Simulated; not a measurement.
A crystal relaxed with r2SCAN+rVV10 has space group P-3m1 (No. 164) and a = 3.281 Å, c = 5.893 Å.

| atom | site | x | y | z |
| --- | --- | --- | --- | --- |
| Si | 1a | 0.0000 | 0.0000 | 0.0000 |
| Xx | 2d | 0.3333 | 0.6667 | 0.2229 |

r2SCAN gives an indirect gap of 1.73 eV, from k = (0, 0.146, -0.073) to k = (0, 0.484, 0.206); the least direct gap is 2.34 eV at M. HSE06 gives an indirect gap of 2.23 eV, from k = (0, 0.146, -0.073) to k = (0, 0.484, 0.206); the least direct gap is 2.85 eV at M. The PBE0 gap is indirect, 2.93 eV (k = (0, 0.146, -0.073) to k = (0, 0.484, 0.206)), below the direct gap of 3.57 eV at M. Meshes: r2SCAN 12×12×4, HSE06 6×6×4, PBE0 6×6×4. r2SCAN's ε∞ is 7.1 along x and y, 4.4 along z.

Q: Which element is Xx?
A. O
B. Se
C. Te
D. S

A: D. Xx is S: SiS₂, CdI2 type. Around Si lie 6 S at 2.31 Å; around S lie 3 Si at 2.31 Å.

Values at 0 K without nuclear motion; spin polarisation is off, and the phase may be a hypothetical one.

Where an edge lies off the special points, it is a point of the mesh or the k point where a search put PBE's edge or least direct gap, reused for the other functionals, whose own edges may lie a little apart.

Coordinates of k points refer to the reciprocal vectors of the primitive cell of the runs.

The meshes of the hybrids are coarse, so their gaps aren't converged to the digits shown.

Run times: 8 timed runs behind this (inputs of 3 atoms) needed 1.9 to 82 s of wall time each (median 20 s), on 2 threads of Arm Neoverse V1. Of these: PBE band structure, 2.2 s; r2SCAN single point, 4.5 s; r2SCAN+rVV10 relaxation, 32 s; PBE0 single point, 46 s; HSE06 single point, 46 s. Each time covers all that its run computed. The hosts were shared, so the times are rough. The program was a development build.
